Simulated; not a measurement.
Computed with DFT PBE, scalar-relativistic, plane waves, PAW. Settings: cutoff 420 eV, Γ-centred meshes spaced at most about 0.3 Å⁻¹, and about 0.25 Å⁻¹ or finer for metals (2π included), Gaussian smearing. No spin polarisation.

Each guess is relaxed in cell and atoms at zero pressure, on a coarse mesh first where it starts far from rest and then on a converged one. The steps can't lower the symmetry of the start, but it can rise. Energies are static (0 K, no zero-point motion).

Two unrelaxed guesses for CdSe₃S:

A.

```cif
data_structure
_symmetry_space_group_name_H-M 'Pm-3m'
_symmetry_Int_Tables_number 221
_cell_length_a 5.0847
_cell_length_b 5.0847
_cell_length_c 5.0847
_cell_angle_alpha 90.000
_cell_angle_beta 90.000
_cell_angle_gamma 90.000
_cell_volume 131.46
loop_
_atom_site_label
_atom_site_type_symbol
_atom_site_symmetry_multiplicity
_atom_site_Wyckoff_symbol
_atom_site_fract_x
_atom_site_fract_y
_atom_site_fract_z
_atom_site_occupancy
Cd1 Cd 1 b 0.50000 0.50000 0.50000 1
Se1 Se 3 d 0.00000 0.50000 0.00000 1
S1 S 1 a 0.00000 0.00000 0.00000 1
```

B.

```cif
data_structure
_symmetry_space_group_name_H-M 'P4mm'
_symmetry_Int_Tables_number 99
_cell_length_a 5.0181
_cell_length_b 5.0181
_cell_length_c 5.0085
_cell_angle_alpha 90.000
_cell_angle_beta 90.000
_cell_angle_gamma 90.000
_cell_volume 126.12
loop_
_atom_site_label
_atom_site_type_symbol
_atom_site_symmetry_multiplicity
_atom_site_Wyckoff_symbol
_atom_site_fract_x
_atom_site_fract_y
_atom_site_fract_z
_atom_site_occupancy
Cd1 Cd 1 a 0.00000 0.00000 0.48549 1
Se1 Se 2 c 0.00000 0.50000 0.48522 1
Se2 Se 1 a 0.00000 0.00000 0.98540 1
S1 S 1 b 0.50000 0.50000 0.99719 1
```

Question: Where do they end, and which end is lower?

Answer: B ends lower, by 171 meV/atom. A: Pm-3m at 26.3 Å³/atom → Pm-3m (antiperovskite type) at 23.5 Å³/atom; B: P4mm at 25.2 Å³/atom → P4mm at 28.4 Å³/atom. Counting Cd or Se atoms around S (for each partner element, those within 1.25 times its shortest distance or 1.15 times the sum of covalent radii, where it is the nearest in units of that sum or under 1.3), the end of A has S 6 and the end of B has S 4. End of A. Conventional cell: a = 4.899 Å. Cd has 12 Se at 3.46 Å; around Se lie 2 S at 2.45 Å, 4 Cd at 3.46 Å and 8 Se at 3.46 Å; S has 6 Se at 2.45 Å. End of B. Conventional cell: a = 4.934 Å, c = 5.830 Å. Cd is surrounded by 1 Se at 2.57 Å, 4 Se at 2.86 Å and 1 Se at 3.26 Å; Se on a site of symmetry 2mm is surrounded by 2 S at 2.54 Å, 2 Cd at 2.86 Å and 2 Se at 3.06 Å; S has 4 Se at 2.54 Å; 1 more site not described.

Ends held by symmetry can be saddle points. Even the lowest of the cells shown lies +0.23 eV/atom against the elements. Some types were kept out of the candidates beforehand, so the set may lack a known form.
